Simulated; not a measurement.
The calculation used an electronic-structure code, DFT PBE, scalar-relativistic, plane waves, PAW. Settings: cutoff 420 eV, Γ-centred meshes spaced at most about 0.3 Å⁻¹, and about 0.25 Å⁻¹ or finer for metals (2π included), Gaussian smearing. No spin polarisation.

The zero of energy is the elements' standard structures at the same level; no fitted shifts are applied.

Temperature and zero-point effects are left out. For metals, differences of a few meV/atom aren't resolved. Kohn–Sham gaps at this level usually fall short of measured ones. The zero gap of In5GaAs6 P3m1, InAs F-43m may come from the functional, which often closes small gaps. The reference form of As is held partly by dispersion forces, which this level lacks.

The competitors are the elements and 9 reference phases of this chemical system (from databases or known types, among them Ga3As, GaAs, In2GaAs3, In3As, In3Ga, InAs, InGa, InGa3), relaxed at the same level; other known phases may be missing.

**Question.** Suggest a crystal containing In, Ga and As that lies within 0.1 eV/atom of the hull of database phases or under it, and is metallic.

**Answer.** In₅GaAs₆, space group P3m1 (No. 156), at -0.247 eV/atom against the elements, with no gap on its mesh. In on its first site has 4 As at 2.66–2.67 Å; In on its second site is surrounded by 4 As at 2.66–2.67 Å; Ga has 4 As at 2.49–2.60 Å; As on its first site has 4 In at 2.66–2.67 Å; 8 more sites not described.

```xyz
12
Lattice="4.3245 0.0000 0.0000 -2.1623 3.7452 0.0000 0.0000 0.0000 21.2130" Properties=species:S:1:pos:R:3 pbc="T T T"
In    0.0000    0.0000    0.0021
In    0.0000    2.4968   17.6200
In    2.1623    1.2484   14.0254
In    0.0000    2.4968    7.1930
In    2.1623    1.2484    3.5968
Ga    0.0000    0.0000   10.6162
As    0.0000    2.4968   20.2932
As    2.1623    1.2484   16.6988
As    0.0000    0.0000   13.1081
As    0.0000    2.4968    9.8769
As    2.1623    1.2484    6.2689
As    0.0000    0.0000    2.6750
```

The lowest competing mixture:

```tsv
phase	space group	source	share of atoms	ΔE_f (eV/atom)
GaAs	F-43m (No. 216)	COD	0.1667	-0.352
InAs	F-43m (No. 216)	COD	0.8333	-0.244
```

The candidate lies 15 meV/atom above it. The candidate matches no cell in the subsets of the Crystallography Open Database and the Materials Project at hand. Such a margin is small enough for a metastable phase. Whether it is a true minimum wasn't tested by phonons. The answer needn't be unique; the calculation gave this one.
